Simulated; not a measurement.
# LuN (rocksalt): other levels of theory at one geometry

One table from this session's results is given with a row withheld; the runs are named, their logs left out.

Computed with an electronic-structure code (DFT at several levels, plane waves, PAW, unless a step's input says otherwise).

### The structure to begin with

Symmetry: Fm-3m, No. 225, cubic system. The conventional cell has a = 4.762 Å, b = 4.762 Å, c = 4.762 Å, α = 90.00°, β = 90.00°, γ = 90.00°. Around Lu (site symmetry m-3m) lie 6 N at 2.38 Å. N (site symmetry m-3m) has 6 Lu at 2.38 Å as nearest neighbours.

As a file:

```cif
data_structure
_symmetry_space_group_name_H-M 'Fm-3m'
_symmetry_Int_Tables_number 225
_cell_length_a 4.7619
_cell_length_b 4.7619
_cell_length_c 4.7619
_cell_angle_alpha 90.000
_cell_angle_beta 90.000
_cell_angle_gamma 90.000
_cell_volume 107.98
loop_
_atom_site_label
_atom_site_type_symbol
_atom_site_symmetry_multiplicity
_atom_site_Wyckoff_symbol
_atom_site_fract_x
_atom_site_fract_y
_atom_site_fract_z
_atom_site_occupancy
Lu1 Lu 4 b 0.50000 0.00000 0.00000 1
N1 N 4 a 0.00000 0.00000 0.00000 1
```

This cell comes from an earlier session at PBE: 13.497 Å³/atom at 0.00 GPa, on a 12×12×12 mesh, no gap.

Levels to run: PBE+SOC; r²SCAN; PBEsol; LDA. Hardware: 2 threads of Intel Xeon 6975P-C (Granite Rapids), shared host.

The first run:

The input, input.yaml:

```yaml
crystal:
  lattice:
    - [0.0, 2.380944102, 2.380944102]
    - [2.380944102, 0.0, 2.380944102]
    - [2.380944102, 2.380944102, 0.0]
  atoms:
    - { symbol: Lu, position: [0.5, 0.5, 0.5] }
    - { symbol: "N", position: [0.0, 0.0, 0.0] }
basis:
  ecutwfc: 420
  ecutrho_ratio: 4
kpoints:
  mp_grid: { grid: [12, 12, 12] }
hamiltonian:
  xc: pbe
scf:
  occupations: { method: gaussian, width: 0.05 }
output:
  forces: true
  stress: true
  eigenvalues: true
  populations: true
  hubbard: { sites: [{ species: Lu, l: f }] }
  dos: { projected: true, de: 0.02 }
  write_density: true
  write_potential: true
  elf: true
  volumetric_format: npy
magnetization:
  noncollinear: true
  spin_orbit: true
```

Run with:

```sh
$ dft run input.yaml --threads 2 --pin off --max-ram 3072MiB --backend cpu --events-out ev --progress --plain --runs-dir out
```

Among the steps run: PBE+SOC; r²SCAN; PBEsol; LDA.

One of the session's tables, all rows but one given; the rest of the session is left out.

```
  level  pressure (GPa)
    PBE             0.0
    LDA           -11.6
 PBEsol            -6.5
PBE+SOC               ?
 r²SCAN            -2.9
```

Estimate the missing values for PBE+SOC.

**Answer.** pressure (GPa): -0.5. In the column «pressure (GPa)» it lies between r²SCAN (-2.9) and PBE (0.0).

The pressure runs from -11.6 GPa (LDA) to 0.0 GPa (PBE); a negative pressure means that level wants a smaller cell, a positive one a larger cell. The gap is widest with r²SCAN (0.26 eV) and closes with PBE, LDA, PBEsol, PBE+SOC. Total energies of different levels have different zeros and can't be compared.

Wall times with 2 atoms in the input: LDA single point, 1 s; PBEsol single point, 1.2 s; r2SCAN single point, 2.3 s; PBE single point, 5.8 s; PBE single point with spin-orbit coupling, 6.2 s. They ran on 2 threads of Intel Xeon 6975P-C (Granite Rapids). Each time covers all that its run computed. The machines were shared, and the program was a development build.
